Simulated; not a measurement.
Computed with DFT PBE, scalar-relativistic, plane waves, PAW. Cutoff 420 eV, Γ-centred meshes of about 0.25 Å⁻¹ or finer for metals and 0.3 Å⁻¹ for insulators (2π included), Gaussian smearing. No spin polarisation.

Temperature and zero-point effects are left out.

Compare these two cells of LuAl3N4, each relaxed at this level.

A.

```xyz
8
Lattice="3.2390 0.0000 0.0000 0.0000 6.6253 0.0000 0.0000 0.0000 4.4908" Properties=species:S:1:pos:R:3 pbc="T T T"
Lu    0.0000    3.3127    3.3829
Al    1.6195    1.5495    1.1204
Al    0.0000    0.0000    3.4029
Al    1.6195    5.0758    1.1204
N     0.0000    1.4811    0.0853
N     1.6195    0.0000    2.3142
N     0.0000    5.1442    0.0853
N     1.6195    3.3127    1.9608
```

B.

```xyz
8
Lattice="3.2041 0.0000 0.0000 -1.6021 2.7749 0.0000 0.0000 0.0000 10.5018" Properties=species:S:1:pos:R:3 pbc="T T T"
Lu    0.0000    0.0000    9.4773
Al    0.0000    1.8499    6.8733
Al    0.0000    1.8499    1.8695
Al    1.6021    0.9250    4.3748
N     0.0000    1.8499    4.9988
N     0.0000    1.8499   10.5014
N     1.6021    0.9250    2.4973
N     1.6021    0.9250    7.5742
```

Task: Which form is favoured at zero pressure, and by what margin per atom?

Result: B is lower, by 24 meV/atom. A has Lu and Al ordered on zinc blende sites, space group Pmm2 (No. 25), 12.0 Å³/atom and a gap of 2.22 eV on its mesh; B has space group P3m1 (No. 156), 11.7 Å³/atom and a gap of 2.87 eV. Counting N atoms around Al and Lu (those within 1.25 times the shortest such distance or 1.15 times the sum of covalent radii; a plus sign parts nearer from farther groups), A has Lu 4, Al 4 and B has Lu 3+3, Al 4. The denser one is the lower, and pressure would at first widen the difference. In A, around Lu lie 4 N at 2.16–2.19 Å, 2 Lu at 3.24 Å and 10 Al at 3.27–3.31 Å; Al on a site of symmetry m has 4 N at 1.92–1.96 Å, 7 Al at 3.10–3.24 Å and 4 Lu at 3.27–3.29 Å; N on a site of symmetry m has 3 Al at 1.89–1.92 Å and 1 Lu at 2.19 Å; 3 more sites not described. In B, Lu is surrounded by 3 N at 2.11 Å, 3 N at 2.65 Å, 3 Al at 3.19 Å and 6 Lu at 3.20 Å; Al on its first site is surrounded by 4 N at 1.87–1.98 Å, 9 Al at 3.11–3.20 Å and 3 Lu at 3.19 Å; N on its first site is surrounded by 4 Al at 1.87–1.95 Å; 5 more sites not described. Both come from trial cells of a structure search, whose lowest cell (Pmn2_1, 12.0 Å³/atom) lies 51 meV/atom below the lower of the two.

Kohn–Sham gaps at this level usually fall short of measured ones. With atoms moved at random, B came back. A had no clear such test and can be a saddle point. Some structure types and database cells were kept out of the candidates from the start, so a known form may be missing.

Time and hardware: 3 of the runs behind this (PBE cell relaxation; inputs of 8 to 16 atoms) needed 2.5 to 10 min of wall time each, on one thread of Intel Xeon at 2.5 GHz (Skylake/Cascade Lake). Launch command: `dft run input.yaml --threads 1 --pin off --max-ram 2560MiB --backend cpu --events-out ev --progress --plain --runs-dir out`. The hosts were shared, so the times are rough. The program was a development build.
